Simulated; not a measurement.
Ga₄BiP₃ as one 8-atom ordering (P-43m) on the zincblende lattice, relaxed with r2SCAN. The symmetry is P-43m (No. 215, cubic); conventional cell a = 5.672 Å, 22.81 Å³ an atom. Around P lie 4 Ga at 2.41 Å; around Ga lie 3 P at 2.41 Å and 1 Bi at 2.61 Å; around Bi lie 4 Ga at 2.61 Å.

```cif
data_structure
_symmetry_space_group_name_H-M 'P 1'
_symmetry_Int_Tables_number 1
_cell_length_a 5.6718
_cell_length_b 5.6718
_cell_length_c 5.6718
_cell_angle_alpha 90.000
_cell_angle_beta 90.000
_cell_angle_gamma 90.000
_cell_volume 182.45
loop_
_atom_site_label
_atom_site_type_symbol
_atom_site_fract_x
_atom_site_fract_y
_atom_site_fract_z
_atom_site_occupancy
P1 P 0.50000 0.00000 0.00000 1
Ga1 Ga 0.23474 0.76526 0.76526 1
P2 P 0.00000 0.50000 0.00000 1
Ga2 Ga 0.76526 0.23474 0.76526 1
P3 P 0.00000 0.00000 0.50000 1
Ga3 Ga 0.76526 0.76526 0.23474 1
Bi1 Bi 0.50000 0.50000 0.50000 1
Ga4 Ga 0.23474 0.23474 0.23474 1
```

The questions ask for values computed with a plane-wave code on this geometry. (Calculated; non-magnetic; the phase may be known or hypothetical.)

**Question.** Is there a gap with PBE, and of what kind?

**Answer.** With PBE the gap is 0.02 eV and direct, at Γ. (With 0.02 eV of smearing so small a gap leaves both edges partly filled, and it could close between the points sampled.)

**Question.** How does the gap change from PBE to r2SCAN (4×4×4)?

**Answer.** r2SCAN gives a direct gap of 0.31 eV at Γ. The gap differs by +0.29 eV from PBE's.

**Question.** What does HSE06 give for the gap (4×4×4 mesh)?

**Answer.** With HSE06 the gap is 0.64 eV and direct, at Γ. The gap differs by +0.62 eV from PBE's.

**Question.** What do these levels agree on?

**Answer.** All these functionals give a gap of the same kind, direct.

The meshes of the hybrids are coarse, so their gaps aren't converged to the digits shown.

Gaps under 0.1 eV (PBE) can't be told from a closed one: the bands may be in normal order or already inverted, which a gap's size doesn't show.

Time and hardware: 6 timed runs behind this (inputs of 8 atoms) took 3.2 to 61 s of wall time each (median 12 s), on 2 threads of AMD EPYC 7R13 (Zen 3), plus one NVIDIA H100 GPU for 2 of the runs. Of these: r2SCAN single point, 7.5 s on 2 threads; PBE band structure, 12 s on 2 threads; PBE relaxation, 13 s on 2 threads; r2SCAN relaxation, 31 s on 2 threads; HSE06 single point, 61 s on one NVIDIA H100 GPU, with 2 threads. This isn't a like-for-like benchmark. The hosts were shared, and the program was a development build.
